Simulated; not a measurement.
**YTiGe: reading a single point**

```
Ti Y Ge
1.0
     4.06946    0.00000    0.00000
     0.00000    4.06946    0.00000
     0.00000    0.00000    7.78109
Ti Y Ge
2 2 2
Direct
  0.75000 0.25000 0.00000
  0.25000 0.75000 0.00000
  0.25000 0.25000 0.65000
  0.75000 0.75000 0.35000
  0.25000 0.25000 0.22200
  0.75000 0.75000 0.77800
```

Method: PBE, no spin polarisation; PAW, plane waves to 420 eV, 8×8×5 Γ-centred mesh, methfessel-paxton occupations (width 0.0883 eV), atoms fixed.

At the Fermi level: It is a metal, with about 7.2 states/eV a cell as the mean within 0.25 eV of the Fermi level, mostly Ti d (47 %) and Y d (40 %).
Contacts: Ti–Ge at 2.67 Å: least valence density 0.28 e/Å³ and ELF 0.20 there. Ti–Ti at 2.88 Å: least valence density 0.20 e/Å³ and ELF 0.24 there. Y–Ge at 3.04 Å: least valence density 0.18 e/Å³ and ELF 0.20 there. These are pseudo-fields; inside the PAW spheres they differ from the all-electron ones.
Formation energy: -0.68 eV an atom against the elements' usual phases (free molecules for gases, crystals otherwise, with no correction for O₂ or N₂), so it is bound against them; other compounds may still compete. Relaxing would lower it.
Forces: The largest is on Ge5 (and as large on other atoms): 0.97 eV/Å, components (0.00, 0.00, 0.97). It makes 130° with the line to a nearest neighbour, Ti1 at 2.67 Å.
Charges: Bader charges in e: Y +1.36, Ti +0.79, Ge -2.15. In the mean Y gives up most and Ge takes most.

Origin: a known structure type with other elements, at an estimated volume, so it need not be a known compound. Caveats: many states at the Fermi level without spin polarisation, so a magnetic state may lie lower.

Time and hardware: the run behind this (6 atoms in its input) took 41 s on one thread (processor not recorded). The program was a development build.
